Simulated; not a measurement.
The elements of this relaxed trial crystal are hidden behind letters.

```
lattice vectors (Å)
   5.8246    0.0000    0.0000
   0.0000    5.8246    0.0000
   0.0000    0.0000    5.8246
fractional positions
X 0.2538 0.2538 0.2538
X 0.0000 0.5000 0.5000
X 0.5000 0.5000 0.0000
X 0.5000 0.0000 0.5000
X 0.7462 0.2538 0.7462
X 0.7462 0.7462 0.2538
X 0.2538 0.7462 0.7462
Z 0.0000 0.0000 0.0000
```

Method: DFT PBE, scalar-relativistic, plane waves, PAW. Cutoff 420 eV, Γ-centred 6×6×6 mesh (8-atom cell), Gaussian smearing of 0.10 eV, no spin polarisation.

```
Space group                              : P-43m (No. 215)
Conventional cell                        : a = 5.825 Å
Volume per atom                          : 24.70 Å³
Density                                  : 4.90 g/cm³
Energy over the elements                 : +0.06 eV/atom
Gap on the 6×6×6 mesh of the 8-atom cell : 0 eV (a metal)
```

Energies are uncorrected and count from the elements' standard states at the same level.

Task: X is a p-block element of period 4 and Z is a p-block element of period 4. Which elements are they?

Result: X = Ge, Z = As, so the formula is Ge7As. Density times volume gives a mean mass of 4.90 × 24.70/1.6605 = 72.9 u per atom, and this set has 72.9 u. Among the elements that the hints allow, noble gases aside, only these give it. Ge on a site of symmetry 3m is surrounded by 3 Ge at 2.51 Å and 1 As at 2.56 Å; Ge on a site of symmetry -42m is surrounded by 4 Ge at 2.51 Å; As is surrounded by 4 Ge at 2.56 Å.

The cell is a metal run without spin; a magnetic state may lie lower. Symmetry constrained the relaxation, so the result can be a saddle point. Another cell of the same search, in P-3m1, lies 54 meV/atom lower, so this cell isn't the stable form at this level.

Run times: 3 of the runs behind this (PBE cell relaxation; inputs of 8 to 16 atoms) took 22 s to 22 min of wall time each, on one thread of Intel Xeon at 2.5 GHz (Skylake/Cascade Lake). Launch command: `dft run input.yaml --threads 1 --pin off --max-ram 2560MiB --backend cpu --events-out ev --progress --plain --runs-dir out`. The hosts were shared, so the times are rough. The program was a development build.
